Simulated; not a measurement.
## Structure relaxation of Ca₃PbO

Theory: DFT PBE, scalar-relativistic, plane waves, PAW. Cutoff 420 eV, Γ-centred k mesh, Gaussian smearing, no spin polarisation in the final step.

The start puts Ca₃PbO on the calcite structure type (R-3c, No. 167), with Pb in place of Ca, O in place of C, Ca in place of O, at a guessed volume.

```yaml
crystal:
  lattice:
    - [3.08312, 1.78004, 7.12866]
    - [-3.08312, 1.78004, 7.12866]
    - [0.00000, -3.56008, 7.12866]
  atoms:
    - { symbol: Ca, position: [0.51200, 0.98800, 0.25000] }
    - { symbol: Ca, position: [0.25000, 0.51200, 0.98800] }
    - { symbol: Ca, position: [0.98800, 0.25000, 0.51200] }
    - { symbol: Ca, position: [0.48800, 0.01200, 0.75000] }
    - { symbol: Ca, position: [0.75000, 0.48800, 0.01200] }
    - { symbol: Ca, position: [0.01200, 0.75000, 0.48800] }
    - { symbol: Pb, position: [0.00000, 0.00000, 0.00000] }
    - { symbol: Pb, position: [0.50000, 0.50000, 0.50000] }
    - { symbol: O, position: [0.25000, 0.25000, 0.25000] }
    - { symbol: O, position: [0.75000, 0.75000, 0.75000] }
```

Cell and atoms relax at zero pressure; the relaxation can't lower the symmetry of the start. After a coarse first stage the cell is made exact in the group found at 0.06 Å.

Energies over the elements count from the elements' standard structures at the same level (O₂ as a molecule), with no empirical corrections.

**Question.** Describe the relaxed structure.

**Answer.** It keeps R-3c (No. 167). The result still has the calcite structure. Conventional cell: a = 7.132 Å, c = 23.777 Å. Ca has 1 O at 2.12 Å; Pb has 6 Ca at 3.20 Å; around O lie 3 Ca at 2.12 Å.

```xyz
10
Lattice="3.5660 2.0588 7.9257 -3.5660 2.0588 7.9257 0.0000 -4.1177 7.9257" Properties=species:S:1:pos:R:3 pbc="T T T"
Ca   -1.4506    2.0588   13.8699
Ca   -1.0577   -2.2857   13.8699
Ca    2.5083    0.2269   13.8699
Ca    1.4506   -2.0588    9.9071
Ca    1.0577    2.2857    9.9071
Ca   -2.5083   -0.2269    9.9071
Pb    0.0000    0.0000    0.0000
Pb    0.0000    0.0000   11.8885
O     0.0000    0.0000    5.9443
O     0.0000    0.0000   17.8328
```

**Question.** What are its volume, energy, density and gap?

**Answer.** The volume per atom is 34.91 Å³ and the density is 3.27 g/cm³. The energy over the elements is -1.27 eV/atom and the gap on the 6×6×6 mesh is 0 eV (a metal).

The final run used a 6×6×6 mesh on its 10-atom cell and 0.10 eV smearing. The k mesh leaves about 4 meV/atom of noise in metals. Spin–orbit coupling is left out. A structure relaxed within its symmetry needn't be a true minimum.

Cost: 3 runs of about 4.6 core-minutes in all, on Arm Neoverse V1 (shared hosts).